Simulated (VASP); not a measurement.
# ZrB (Pmm2) in VASP: reference runs

Reference runs on ZrB: the cell as given.

Everything below comes from runs of VASP 6.6.1. Logs are shortened: lines on timing, memory, paths and dates and some standing lists are left out, and cuts for length are marked.

**1. The crystal as given**

The structure is orthorhombic, space group Pmm2 (No. 25). Conventional cell: a = 3.306 Å, b = 3.355 Å, c = 2.943 Å, α = 90.00°, β = 90.00°, γ = 90.00°. Zr (site symmetry mm2) is surrounded by 8 B at 2.60 to 2.99 Å and 2 Zr at 2.94 Å. Around B (site symmetry mm2) lie 8 Zr at 2.60 to 2.99 Å and 2 B at 2.94 Å.

The cell was built by a generator and needn't be a form met in nature.

**2. Single point, PBE**

INCAR reads:

```
ALGO = Normal ; EDIFF = 1E-7
ENCUT = 520 ; GGA = PE
ISIF = 2 ; ISMEAR = -1
LASPH = T ; LCHARG = T
LELF = T ; LREAL = F
LVHAR = T ; LWAVE = F
NBANDS = 14 ; NELM = 100
PREC = Accurate ; SIGMA = 0.05
```

KPOINTS reads:

```
k-points
0
Gamma
  8 8 9
```

POSCAR reads:

```
ZrB
1.0
    3.3062878900      0.0000000000      0.0000000000
    0.0000000000      3.3548418900      0.0000000000
    0.0000000000      0.0000000000      2.9433425900
Zr B
1 1
Direct
    0.0000000000      0.5000000000      0.1430201400
    0.5000000000      0.0000000000      0.7684669200
```

Potentials or basis: VASP PAW PBE potentials, release 64 (Zr_sv, B).

On the command line:

```console
$ cat potpaw_PBE.64/Zr_sv/POTCAR potpaw_PBE.64/B/POTCAR > POTCAR
$ mpirun -np 1 vasp_std > vasp.out
```

OUTCAR:

```text
EDIFF = 1E-7
   ENCUT = 520
   GGA = PE
   ISIF = 2
   ISMEAR = -1
   LASPH = T
   LREAL = F
   NELM = 100
   PREC = Accurate

 ion  position               nearest neighbor table
   1  0.000  0.500  0.143-   2 2.60   2 2.60   2 2.60   2 2.60   2 2.99   2 2.99   2 2.99   2 2.99

   2  0.500  0.000  0.768-   1 2.60   1 2.60   1 2.60   1 2.60   1 2.99   1 2.99   1 2.99   1 2.99

  LATTYP: Found a simple orthorhombic cell.
 ALAT       =     2.9433425900
 B/A-ratio  =     1.1233105861
 C/A-ratio  =     1.1398067970

  Lattice vectors:

 A1 = (   0.0000000000,   0.0000000000,   2.9433425900)
 A2 = (   3.3062878900,   0.0000000000,   0.0000000000)
 A3 = (   0.0000000000,   3.3548418900,   0.0000000000)

Analysis of symmetry for initial positions (statically):
=====================================================================
 Subroutine PRICEL returns:
 Original cell was already a primitive cell.

 Routine SETGRP: Setting up the symmetry group for a
 simple orthorhombic supercell.

 Subroutine GETGRP returns: Found  4 space group operations
 (whereof  4 operations were pure point group operations)
 out of a pool of  8 trial point group operations.

The static configuration has the point symmetry C_2v.

Analysis of symmetry for dynamics (positions and initial velocities):
=====================================================================
 Subroutine PRICEL returns:
 Original cell was already a primitive cell.

 Routine SETGRP: Setting up the symmetry group for a
 simple orthorhombic supercell.

 Subroutine GETGRP returns: Found  4 space group operations
 (whereof  4 operations were pure point group operations)
 out of a pool of  8 trial point group operations.

The dynamic configuration has the point symmetry C_2v.

 Subroutine INISYM returns: Found  4 space group operations
 (whereof  4 operations are pure point group operations),
 and found     1 'primitive' translations

----------------------------------------------------------------------------------------

                                     Primitive cell

  volume of cell :      32.6478

  direct lattice vectors                    reciprocal lattice vectors
     3.306287890  0.000000000  0.000000000     0.302454001  0.000000000  0.000000000
     0.000000000  3.354841890  0.000000000     0.000000000  0.298076641  0.000000000
     0.000000000  0.000000000  2.943342590     0.000000000  0.000000000  0.339749781

  length of vectors
     3.306287890  3.354841890  2.943342590     0.302454001  0.298076641  0.339749781

  position of ions in fractional coordinates (direct lattice)
     0.000000000  0.500000000  0.143020140
     0.500000000  0.000000000  0.768466920

  ion indices of the primitive-cell ions
   primitive index   ion index
                 1           1
                 2           2

----------------------------------------------------------------------------------------

 KPOINTS: k-points

Automatic generation of k-mesh.
 Grid dimensions read from file:
 generate k-points for:    8    8    9

 Generating k-lattice:

  Cartesian coordinates                     Fractional coordinates (reciprocal lattice)
     0.037806750  0.000000000  0.000000000     0.125000000  0.000000000  0.000000000
     0.000000000  0.037259580  0.000000000     0.000000000  0.125000000  0.000000000
     0.000000000  0.000000000  0.037749976     0.000000000  0.000000000  0.111111111

  Length of vectors
     0.037806750  0.037259580  0.037749976

  Shift w.r.t. Gamma in fractional coordinates (k-lattice)
     0.000000000  0.000000000  0.000000000

 Subroutine IBZKPT returns following result:
 ===========================================

 Found    125 irreducible k-points:

 Following reciprocal coordinates:
            Coordinates               Weight
  0.000000  0.000000  0.000000      1.000000
  0.125000  0.000000  0.000000      2.000000
  0.250000  0.000000  0.000000      2.000000
  0.375000  0.000000  0.000000      2.000000
  0.500000  0.000000  0.000000      1.000000
  0.000000  0.125000  0.000000      2.000000
[... 16 lines left out ...]
  0.250000  0.500000  0.000000      2.000000
  0.375000  0.500000  0.000000      2.000000
 [... further k-points ...]
   k-points           NKPTS =    125   k-points in BZ     NKDIM =    125   number of bands    NBANDS=     14
   number of dos      NEDOS =    301   number of ions     NIONS =      2
   total plane-waves  NPLWV =  18816
   dimension x,y,z NGX =    28 NGY =   28 NGZ =   24
   dimension x,y,z NGXF=    56 NGYF=   56 NGZF=   48
   ions per type =               1   1
   NGX,Y,Z   is equivalent  to a cutoff of  14.08, 13.88, 13.56 a.u.
   NGXF,Y,Z  is equivalent  to a cutoff of  28.16, 27.75, 27.11 a.u.
 SYSTEM =  unknown system
   PREC   = accura    normal or accurate (medium, high low for compatibility)
   ISTART =      0    job   : 0-new  1-cont  2-samecut
   ICHARG =      2    charge: 1-file 2-atom 10-const
   ISPIN  =      1    spin polarized calculation?
   LNONCOLLINEAR =      F non collinear calculations
   LSORBIT =      F    spin-orbit coupling
   LASPH  =      T    aspherical Exc in radial PAW
   ENCUT  =  520.0 eV  38.22 Ry    6.18 a.u.   6.15  6.24  5.47*2*pi/ulx,y,z
   NELM   =    100;   NELMIN=  2; NELMDL= -5     # of ELM steps
   EDIFF  = 0.1E-06   stopping-criterion for ELM
   LREAL  =      F    real-space projection
   EDIFFG = 0.1E-05   stopping-criterion for IOM
   NSW    =      0    number of steps for IOM
   IBRION =     -1    ionic relax: 0-MD 1-quasi-New 2-CG
   NFREE  =      0    steps in history (QN), initial steepest desc. (CG)
   ISIF   =      2    stress and relaxation
   ISYM   =      2    0-nonsym 1-usesym 2-fastsym
   POTIM  = 0.5000    time-step for ionic-motion
   TEBEG  =    0.0;   TEEND  =   0.0 temperature during run
   PSTRESS=    0.0 pullay stress
   NELECT =      15.0000    total number of electrons
   NUPDOWN=      -1.0000    fix difference up-down
   EMIN   =  10.00;   EMAX   =-10.00  energy-range for DOS
   EFERMI =   0.00;   METHOD = LEGACY
   ISMEAR =    -1;   SIGMA  =   0.05  broadening in eV -4-tet -1-fermi 0-gaus
   EFERMI_NEDOS =   21; number of points for ismear=-14 and -15
   IALGO  =     38    algorithm
   IMIX   =      4    mixing-type and parameters
     AMIX     =   0.40;   BMIX     =  1.00
     AMIX_MAG =   1.60;   BMIX_MAG =  1.00
  volume/ion in A,a.u.               =      16.32       110.16
  Fermi-wavevector in a.u.,A,eV,Ry     =   1.263244  2.387186 21.711995  1.595787
  Thomas-Fermi vector in A             =   2.396611
   LORBIT       =      0    0 simple, 1 ext, 2 COOP (PROOUT), +10 PAW based schemes
   GGA     = PE    functional components
   LHFCALC =     F    Hartree Fock is set to
   AEXX    =    0.0000 exact exchange contribution
   IVDW    =     0    specifies the selected vdW correction
   LEPSILON=     F    determine dielectric tensor
   LRPA    =     F    only Hartree local field effects (RPA)
 non-spin polarized calculation
  energy-cutoff  :      520.00
  volume of cell :       32.65
 maximum number of plane-waves:       896
 NGX is ok and might be reduce to    28
   NGX = 13   NGY = 13   NGZ = 11

 number of electron      15.0000000 magnetization

 Free energy of the ion-electron system (eV)
  ---------------------------------------------------
  ext. energy  EPLUGINS =         0.00000000
  ---------------------------------------------------
  free energy    TOTEN  =       -14.73298014 eV

  energy without entropy =      -14.71736639  energy(sigma->0) =      -14.72517326

 E-fermi :   7.5227     XC(G=0): -11.0563

 val. band max:        7.5054954650   @ k =   0.0000   0.2500   0.0000
 cond. band min:       7.5258999436   @ k =   0.1250   0.2500   0.3333
 fundamental gap:      0.0204044786
 Fermi energy:         7.5227052011

 k-point     1 :       0.0000    0.0000    0.0000
  band No.  band energies     occupation
      1     -41.2844      2.00000
      2     -19.1559      2.00000
      3     -19.1410      2.00000
      4     -18.7361      2.00000
      5      -1.2881      2.00000
      6       5.8436      2.00000
      7       6.1882      2.00000
      8       8.9980      0.00000
      9       9.1946      0.00000
     10      10.7440      0.00000
     11      12.0837      0.00000
     12      12.1135      0.00000
     13      12.1895      0.00000
     14      15.4092      0.00000

 k-point     2 :       0.1250    0.0000    0.0000
  band No.  band energies     occupation
      1     -41.2795      2.00000
      2     -19.2054      2.00000
      3     -19.1495      2.00000
      4     -18.7314      2.00000
      5      -1.0505      2.00000
      6       5.8382      2.00000
      7       6.1030      2.00000
      8       8.2857      0.00000
      9       9.1373      0.00000
     10      11.1281      0.00000
     11      11.4229      0.00000
     12      12.3507      0.00000
     13      12.9882      0.00000
     14      15.8714      0.00000

 k-point     3 :       0.2500    0.0000    0.0000
  band No.  band energies     occupation
      1     -41.2676      2.00000
      2     -19.3575      2.00000
      3     -19.1338      2.00000
      4     -18.7202      2.00000
      5      -0.3871      2.00000
      6       5.0672      2.00000
      7       6.2599      2.00000
      8       7.3219      1.96457
      9       9.7025      0.00000
     10      10.2344      0.00000
     11      11.9018      0.00000
     12      13.4025      0.00000
     13      13.4203      0.00000
     14      16.5702      0.00000
[... 324 lines left out ...]
 k-point    23 :       0.2500    0.5000    0.0000
  band No.  band energies     occupation
      1     -41.2396      2.00000
      2     -19.4988      2.00000
      3     -19.3083      2.00000
      4     -18.6936      2.00000
      5       0.9618      2.00000
      6       4.0039      2.00000
      7       6.1148      2.00000
      8       6.9305      1.99999
      9       9.8393      0.00000
     10      11.1669      0.00000
     11      12.1061      0.00000
     12      12.8041      0.00000
     13      14.4171      0.00000
     14      16.1735      0.00000

 k-point    24 :       0.3750    0.5000    0.0000
  band No.  band energies     occupation
      1     -41.2279      2.00000
      2     -19.4750      2.00000
      3     -19.4488      2.00000
      4     -18.6828      2.00000
      5       0.7865      2.00000
      6       5.0688      2.00000
      7       5.8779      2.00000
      8       6.8453      2.00000
      9      10.3584      0.00000
     10      10.8134      0.00000
     11      12.0238      0.00000
     12      12.2516      0.00000
     13      14.3681      0.00000
     14      15.2987      0.00000

 [... further k-points ...]
[... 5 lines left out ...]
  --------------------------------------------------------------------------------------
  -------------------------------------------------------------------------------------
  Total       -3.2954028     -3.1039429     -3.4458831      0.0000000      0.0000000      0.0000000
  in kB     -161.7206773   -152.3248517   -169.1054403      0.0000000      0.0000000      0.0000000
  external PRESSURE =    -161.0503231 kB  Pullay stress =       0.0000000 kB

 VOLUME and BASIS-vectors are now :
 -----------------------------------------------------------------------------
  energy-cutoff  :      520.00
  volume of cell :       32.65
      direct lattice vectors                 reciprocal lattice vectors
     3.306287890  0.000000000  0.000000000     0.302454001  0.000000000  0.000000000
     0.000000000  3.354841890  0.000000000     0.000000000  0.298076641  0.000000000
     0.000000000  0.000000000  2.943342590     0.000000000  0.000000000  0.339749781

 POSITION                                       TOTAL-FORCE (eV/Angst)
 -----------------------------------------------------------------------------------
      0.00000      1.67742      0.42096         0.000000      0.000000      0.204876
      1.65314      0.00000      2.26186         0.000000      0.000000     -0.204876
 -----------------------------------------------------------------------------------
    total drift:                                0.000000      0.000000     -0.000006

  FREE ENERGIE OF THE ION-ELECTRON SYSTEM (eV)
  ---------------------------------------------------
  free  energy   TOTEN  =       -14.7329801395 eV

  energy  without entropy=      -14.7173663866  energy(sigma->0) =      -14.72517326
```

It took 79 s on 1 thread of AMD EPYC 7R43 (Zen 3), shared host; peak memory 0.15 GiB.

What came out:

- Free energy: -14.7330 eV
- Pressure: -16.1 GPa
- Largest force: 0.205 eV/Å
- Band gap on the k mesh: none (metal or under the smearing width)

Forces in eV/Å, atoms in the order of the input:
```
Zr   0.000  0.000  0.205
B    0.000  0.000 -0.205
```

Levels at points of the mesh, in eV from the Fermi level:
| k point | band 4 | band 5 | band 6 | band 7 | band 8 | band 9 | band 10 | band 11 | band 12 | band 13 |
| --- | --- | --- | --- | --- | --- | --- | --- | --- | --- | --- |
| (0.00, 0.00, 0.00) | -26.26 | -8.81 | -1.68 | -1.33 | 1.48 | 1.67 | 3.22 | 4.56 | 4.59 | 4.67 |
| (0.50, 0.00, 0.00) | -26.23 | -6.25 | -4.61 | -1.09 | -0.84 | 1.84 | 4.56 | 4.61 | 5.71 | 7.93 |
| (0.00, 0.50, 0.00) | -26.23 | -6.33 | -4.64 | -0.89 | -0.88 | 1.84 | 4.27 | 4.66 | 5.72 | 7.92 |
| (0.50, 0.50, 0.00) | -26.20 | -6.81 | -1.72 | -1.65 | -1.11 | 3.18 | 3.26 | 3.99 | 4.86 | 6.79 |

Caveat: so large a pressure means that the cell lies far from this level's equilibrium, or that cutoff or potentials fall short.
